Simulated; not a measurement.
Method: DFT PBE, scalar-relativistic, plane waves, PAW. Settings: cutoff 420 eV, Γ-centred meshes spaced at most about 0.3 Å⁻¹, and about 0.25 Å⁻¹ or finer for metals (2π included), Gaussian smearing. No spin polarisation in the final relaxations.

All energies are static (0 K, no zero-point motion). All come from trial cells, and lower structures may exist.

Task: These unrelaxed guesses for Sb are each relaxed within their symmetry. Order them by the energy at which they end, lowest first.
A.

Space group P-1 (No. 2). a = 4.014 Å, b = 4.925 Å, c = 6.377 Å, α = 74.52°, β = 71.84°, γ = 89.41°
```json
{"atom": "Sb", "site": "2i", "symmetry": "1", "x": "0.5965", "y": "0.9038", "z": "0.2986"}
{"atom": "Sb", "site": "2i", "symmetry": "1", "x": "0.1867", "y": "0.3163", "z": "0.0909"}
{"atom": "Sb", "site": "1g", "symmetry": "-1", "x": "0.0000", "y": "0.5000", "z": "0.5000"}
```

B.

Space group P6_3/mmc (No. 194). a = 4.132 Å, b = 4.132 Å, c = 20.729 Å, α = 90.00°, β = 90.00°, γ = 120.00°
```tsv
atom	site	symmetry	x	y	z
Sb	4f	3m.	0.6667	0.3333	0.9238
Sb	2b	-6m2	0.0000	0.0000	0.2500
Sb	4f	3m.	0.6667	0.3333	0.3335
Sb	2a	-3m.	0.0000	0.0000	0.0000
```

C.

Space group P4/mbm (No. 127). a = 7.561 Å, b = 7.561 Å, c = 2.773 Å, α = 90.00°, β = 90.00°, γ = 90.00°
```json
{"atom": "Sb", "site": "4g", "symmetry": "m.2m", "x": "0.1768", "y": "0.3232", "z": "0.0000"}
{"atom": "Sb", "site": "2a", "symmetry": "4/m..", "x": "0.0000", "y": "0.0000", "z": "0.0000"}
```

Result: A (ends in Pm-3m, simple cubic type, 0 meV/atom), B (ends in P6_3/mmc, 27 meV/atom), C (ends in P4/mbm, 74 meV/atom).

Spin–orbit coupling, which can matter for Sb, is left out. Cells relaxed within their symmetry can be saddle points. The part of the Crystallography Open Database at hand lists Sb in space groups No. 139, 166, 194, 221, 225 and others; sharing a group (P6_3/mmc and Pm-3m) doesn't make a cell the listed structure. Some candidate types were left out of the draw beforehand, so a known form may be missing.

Time and hardware: 3 of the runs behind this (PBE cell relaxation) needed 1.7 to 7.6 min of wall time each, on one thread of Arm Neoverse V1. Launch command: `dft run input.yaml --threads 1 --pin off --max-ram 2560MiB --backend cpu --events-out ev --progress --plain --runs-dir out`. The hosts were shared, so the times are rough. The program was a development build.
